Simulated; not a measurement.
input.yaml

```yaml
crystal:
  lattice:
    - [0.0, 2.7354874751, 2.7354874751]
    - [2.7354874751, 0.0, 2.7354874751]
    - [2.7354874751, 2.7354874751, 0.0]
  atoms:
    - { symbol: Si, position: [0.5, 0.5, 0.5] }
    - { symbol: Si, position: [0.75, 0.75, 0.75] }
hamiltonian:
  xc: pbe
  pseudopotentials:
    kind: paw
    paw:
      Si: "pseudopotentials/Si.paw"
basis:
  ecutwfc: 420
  fft_grid_basis: typed
kpoints:
  mp_grid: { grid: [10, 10, 10], shift: [0, 0, 0] }
magnetization:
  spin_polarized: false
scf:
  occupations: { method: fermi_dirac, width: 0.03 }
  lower_state_search: "off"
output:
  stress: true
```

Terminal output

```
Engine: dft, x86_64-unknown-linux-gnu
Pseudopotentials: kind: paw
Pseudopotential: Si, paw, valence charge 4, recommended cutoff 420 eV (normal) 
Functional definition: PBE
  parameter kappa = 0.804
  parameter beta = 0.06672455060314922
  exchange = pbe_x(kappa = kappa, mu = beta*pi^2/3)
  correlation = pbe_c(beta = beta)
Crystal: 2 atoms, lattice volume = 40.939 Å³
Basis set: ecut = 420 eV, 821 PW (Γ)
Bands: 8, of which v1, the nominal top of the filled ones, is band 4 counted from 1 (3 counted from 0)
Symmetry: 48 space group operations
Space group: Fd-3m (ITA 227), of the structure as read, at distance tolerance 3.4e-5 Å
k-points: 47 of 1000
Non-local potential: Si, projectors of the file, l = 0: 2, l = 1: 2, l = 2: 2
PAW form: soft (Blöchl's): semilocal exchange-correlation on the pseudo side does not see the compensation charge
PAW one-centre angular grid: Si, 110 points (default); XC on 64 Gauss nodes
Initial density: superposition of atomic densities (neutral atoms: chi_scale 0, normalization atom), corrected by the library's trained network
Initial wavefunctions: pseudopotential atomic-orbital guess
Functional: x = pbe(κ = 0.804, μ = 0.2195149727645171), c = pbe(β = 0.06672455060314922)
SCF iter   1: F=—  HF=-1271.619236 eV  |F-HF|=—  |Δ(HF+E_count)|=         —  Δρ=1.33e-3  dr2=4.73e-4  ethr=1.77e-3  ⟨swp⟩=6.0  Hψ=3383  notcnv=0
SCF iter   2: F=—  HF=-1271.619611 eV  |F-HF|=—  |Δ(HF+E_count)|=   3.74e-4  Δρ=5.33e-4  dr2=6.79e-5  ethr=5.91e-6  ⟨swp⟩=2.1  Hψ=923  notcnv=0
SCF iter   3: F=—  HF=-1271.619660 eV  |F-HF|=—  |Δ(HF+E_count)|=   4.90e-5  Δρ=1.04e-4  dr2=2.78e-6  ethr=8.49e-7  ⟨swp⟩=2.0  Hψ=564  notcnv=0
iter 4 did not close the SCF: its close was put off for the readings that it lacked (scf_convergence_deferred on its scf_iter line)
SCF iter   4: F=-1271.619662 eV  HF=-1271.619662 eV  |F-HF|=2.03e-8  |Δ(HF+E_count)|=   1.96e-6  Δρ=1.10e-5  dr2=3.05e-8  ethr=3.47e-8  ⟨swp⟩=2.0  Hψ=564  notcnv=0
iter 5 did not close the SCF: its close was put off for the readings that it lacked (scf_convergence_deferred on its scf_iter line)
SCF iter   5: F=-1271.619662 eV  HF=-1271.619662 eV  |F-HF|=2.14e-10  |Δ(HF+E_count)|=   2.49e-8  Δρ=8.11e-7  dr2=1.09e-10  ethr=3.81e-10  ⟨swp⟩=2.5  Hψ=556  notcnv=0
SCF iter   6: F=-1271.619662 eV  HF=-1271.619662 eV  |F-HF|=2.27e-13  |Δ(HF+E_count)|=  2.39e-10  Δρ=7.98e-8  dr2=1.91e-12  ethr=1.37e-12  ⟨swp⟩=1.0  Hψ=1128  notcnv=0
SCF 1 converged in 6 iterations: F = -1271.619662 eV  dr2 = 1.91e-12
SCF converged after 6 iterations
Free energy (F): -1271.619662 eV
Harris-Foulkes:  -1271.619662 eV  (|F-HF|=2.27e-13)
Internal energy: -1271.619661 eV  (E = F + TS)
E sigma→0 (E₀):  -1271.619661 eV
Entropy (-TS):   -0.000000 eV (-0.000 meV/atom)
Fermi energy:    6.297262 eV
--- Per-component energies (eV) ---
  E_band       = 7.990056
  E_kinetic    = 80.124220
  E_local      = -56.177493  (includes V_loc(G=0)·N_el)
  E_nonlocal   = 51.743131
  E_hartree    = 15.183098
  E_xc         = -110.115263
  E_vxc        = -93.144206  (∫ρ·V_xc dr)
  E_paw        = -1025.527907  (= ΣΔE_a)
  E_vpaw       = -4.921796  (= ΣTr[D̂ρ^β])
  E_aug_tail   = 0.000013  (compensation charges beyond the density's cutoff)
  E_ewald      = -226.849460
  E_smearing   = -0.000000  (= −TS)
  E_closure    = 0.000000  (closes the sum)
  Σ components = -1271.619662   (vs F -1271.619662, Δ=0.00e0)
--- Stress (GPa, compression-positive) ---
       -0.035703      -0.000000      -0.000000
        0.000000      -0.035703      -0.000000
       -0.000000       0.000000      -0.035703
  P = ⅓ Tr σ = -0.0357 GPa (-0.357 kbar)
```

Launched by

```sh
dft run input.yaml --threads 1 --pin off --max-ram 3584MiB --backend cpu --events-out ev --progress --plain --runs-dir out
```

On 1 thread of Intel(R) Xeon(R) Platinum 8259CL CPU @ 2.50GHz (Skylake/Cascade Lake) (shared host) this took about 1.8 s of wall time and 1.8 s of CPU time.
